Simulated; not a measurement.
**Structure search for BiSb4**

Computed with DFT PBE, scalar-relativistic, plane waves, PAW. All cells share a 420 eV cutoff and Γ-centred k meshes spaced at most about 0.3 Å⁻¹ (about 0.25 or finer for metals, 2π included). No spin polarisation.

The zero of energy is the elements' standard structures at the same level; no fitted shifts are applied.

Temperature and zero-point effects are left out. Only the structures computed here compete, so a lower one can exist. For metals, differences of a few meV/atom aren't resolved. These runs have no spin–orbit coupling, which can matter for Bi and Sb.

Invented guesses were relaxed alike, and ends that match in structure were merged. ΔE counts from the first row. Coordination counts Sb atoms around Bi (those within 1.25 times the shortest such distance or 1.15 times the sum of covalent radii, 1.27 where that leaves under three; a plus sign parts nearer from farther groups; the shortest distance is added where it exceeds 1.18 times the sum of covalent radii). The ends were matched against large subsets of the Crystallography Open Database and the Materials Project, so a missing match doesn't prove that a structure is unreported.

| # | reached from | type and space group | atoms | Å³/atom | coordination | ΔE (meV/atom) | gap on mesh (eV) | in databases |
| --- | --- | --- | --- | --- | --- | --- | --- | --- |
| 1 | Tl4Sn type (R-3m) | R-3m (No. 166) | 5 | 31.1 | Bi 6 | 0 | 0.00 | no match |
| 2 | random cell | P4/mmm (No. 123) | 5 | 32.3 | Bi 8 | 112 | 0.00 | no match |
| 3 | HoAu4 type (I4/m) | I4/m (No. 87) | 5 | 30.8 | Bi 4+8 | 113 | 0.00 | no match |
| 4 | NbTe4 type (P4/mcc) | P4/mcc (No. 124) | 10 | 29.9 | Bi 8 from 3.6 Å | 141 | 0.00 | no match |
| 5 | random cell | P4mm (No. 99) | 5 | 38.3 | Bi 4 | 190 | 0.00 | no match |

The lowest: Space group R-3m (No. 166), trigonal, a = 4.441 Å, c = 27.315 Å. Sb on its first site has 3 Sb at 3.11 Å and 3 Bi at 3.19 Å; around Sb on its second site lie 6 Sb at 3.11–3.12 Å; Bi is surrounded by 6 Sb at 3.19 Å. Its energy over the elements is +0.05 eV/atom. The separate elements lie lower, so it is unstable against them. An observed structure of this formula, if there is one, may be missing.

```
Sb Bi
1.0
     2.22029    1.28188    9.10488
    -2.22029    1.28188    9.10488
     0.00000   -2.56377    9.10488
Sb Bi
4 1
Direct
  0.40299 0.40299 0.40299
  0.80071 0.80071 0.80071
  0.19929 0.19929 0.19929
  0.59701 0.59701 0.59701
  0.00000 0.00000 0.00000
```

The second: Space group P4/mmm (No. 123), tetragonal, a = 4.423 Å, c = 8.260 Å. Sb has 5 Sb at 3.13–3.19 Å and 2 Bi at 3.36 Å; around Bi lie 8 Sb at 3.36 Å. Counting Sb atoms around Bi, the first has Bi 6 and the second has Bi 8. Cells relaxed within their symmetry can be saddle points. Some types were kept out of the candidates beforehand, so the set may lack a known form.
